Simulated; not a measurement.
Zn started at a second open point in bixbyite In2O3, 81 atoms, charge 0 (first site at 0.500, 0.500, 0.500 in fractions of the cell)

All numbers come from an electronic-structure code (PAW, plane waves, no spin–orbit coupling) at the single k point (¼, ¼, ¼) without its symmetry partners. The atoms were relaxed with PBEsol in a fixed cell; other functionals are single points on those atoms unless said otherwise. The valence top and gap of the host come from its small cell on a dense mesh, with the band extrema sought between the mesh points, lined up by the mean potential, PBEsol gap 1.04 eV, r²SCAN gap 1.65 eV.

Cell: a = 10.161 Å, b = 10.161 Å, c = 10.161 Å, α = 90.00°, β = 90.00°, γ = 90.00°.

Nearest atoms after relaxation, from the placed atom (for vacancies from the middle of the vacant sites): O at 2.16 Å, O at 2.16 Å, O at 2.16 Å, O at 2.16 Å, O at 2.16 Å, O at 2.16 Å, In at 2.73 Å, In at 2.73 Å.

Chemical potentials μ are those of reference phases of the elements at zero temperature by the same functional (the usual solids, diamond for C, grey Sn, and the molecules H2, N2, O2, F2, Cl2, Br2 and S8).

| functional | E(defect) − E(host) − Σ nμ + q·E_VBM (eV) | monopole (eV) | alignment (eV) | formation energy at E_F = VBM (eV) | moment (μB) | wall time, shared host |
| --- | --- | --- | --- | --- | --- | --- |
| PBEsol | 2.15 | 0.00 | 0.00 | 2.15 | 0 (no spin) | 12 s on NVIDIA H100 (relaxation) |

Problem. Estimate the formation energy and moment that r²SCAN gives on these atoms.

Solution. 2.80 eV at E_F = VBM, moment 0 (no spin).

r²SCAN one-electron levels near the gap (the ten most localised at most), from the host's valence top:

```
level (eV)  spin  filling  atoms sharing it  element of the atom with most weight
     -0.12  both     2.00              46.9                                spread
     -0.12  both     2.00              46.9                                spread
     -0.10  both     2.00              42.0                                spread
     -0.07  both     2.00              47.4                                spread
     -0.07  both     2.00              47.4                                spread
     -0.06  both     2.00              39.9                                spread
     -0.01  both     2.00              35.3                                spread
     -0.01  both     2.00              35.3                                spread
      0.06  both     2.00              37.5                                spread
      0.06  both     2.00              37.5                                spread
```

All elements are taken at their own reference at once; growth conditions shift these energies, within the limits that competing phases set.

One k point and a cell of this size can leave errors of several tenths of an eV in such numbers.
